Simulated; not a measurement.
**Field gradients at the nuclei in Ta3N5 under strain**

The cell is a refined structure from the COD, relaxed with PBE at fixed cell and then changed (z compressed by 3 %, ions relaxed).

```xyz
16
Lattice="1.9431 -5.1059 0.0000 1.9431 5.1059 0.0000 0.0000 0.0000 9.9545" Properties=species:S:1:pos:R:3 pbc="T T T"
Ta    1.9431   -3.0640    7.4659
Ta    1.9431    3.0640    2.4886
Ta    1.9431   -3.7451    0.6037
Ta    1.9431    3.7451    5.5809
Ta    1.9431    3.7451    9.3509
Ta    1.9431   -3.7451    4.3736
N     1.9431    2.6705    7.4659
N     1.9431   -2.6705    2.4886
N     1.9431   -4.6293    6.1897
N     1.9431    4.6293    1.2124
N     1.9431    4.6293    3.7648
N     1.9431   -4.6293    8.7421
N     1.9431   -1.9263    5.6883
N     1.9431    1.9263    0.7111
N     1.9431    1.9263    4.2662
N     1.9431   -1.9263    9.2435
```

Sites (sets of like atoms) are named by element and the number of their first atom in this list.

Method: Kohn–Sham DFT, PBE, plane waves and PAW, scalar-relativistic, 420 eV cutoff, Γ-centred 8×8×3 k-points, Fermi–Dirac smearing 0.02 eV.

Conventions: |V_zz| ≥ |V_yy| ≥ |V_xx|, η = (V_xx − V_yy)/V_zz, C_Q = eQV_zz/h.

181Ta: I = 7/2, Q = 3170 mb; ¹⁴N: I = 1, Q = 20.44 mb. Quadrupole moments are those of Pyykkö's year-2017 table.

Task: Which values are expected at the nuclei?

Result: 

```json
{"site": "Ta1", "atoms (order as listed)": "1, 2", "first shell": "6 N at 2.02–2.11 Å", "V_zz (10²¹ V/m²)": "-10.18", "η": "0.57", "C_Q (MHz)": "-780"}
{"site": "Ta3", "atoms (order as listed)": "3, 4, 5, 6", "first shell": "6 N at 1.94–2.24 Å", "V_zz (10²¹ V/m²)": "8.37", "η": "0.11", "C_Q (MHz)": "641"}
{"site": "N7", "atoms (order as listed)": "7, 8", "first shell": "4 Ta at 2.04–2.17 Å", "V_zz (10²¹ V/m²)": "0.55", "η": "0.18", "C_Q (MHz)": "0.273"}
{"site": "N9", "atoms (order as listed)": "9, 10, 11, 12", "first shell": "3 Ta at 1.94–2.02 Å", "V_zz (10²¹ V/m²)": "2.33", "η": "0.95", "C_Q (MHz)": "1.15"}
{"site": "N13", "atoms (order as listed)": "13, 14, 15, 16", "first shell": "4 Ta at 2.03–2.24 Å", "V_zz (10²¹ V/m²)": "0.77", "η": "0.10", "C_Q (MHz)": "0.382"}
```

Without spin–orbit coupling the gradients at and beside Ta can be off by some per cent, at some sites by more. With these PAW files V_zz is typically within 2 to 3 % of all-electron values, but misses above 10 % occur on Ta. At this changed cell the PBE pressure is 13 GPa. Where η is near 1 the sign of V_zz means little.

The relaxation (6 steps) took 46 s of wall time (3 min of CPU time) and 1 GiB at its peak, on 4 threads of Arm Neoverse V2 (aarch64; 8 cores open to the job, memory cap 8.0 GiB, no GPU), a shared host with a load of 0.4 a core.
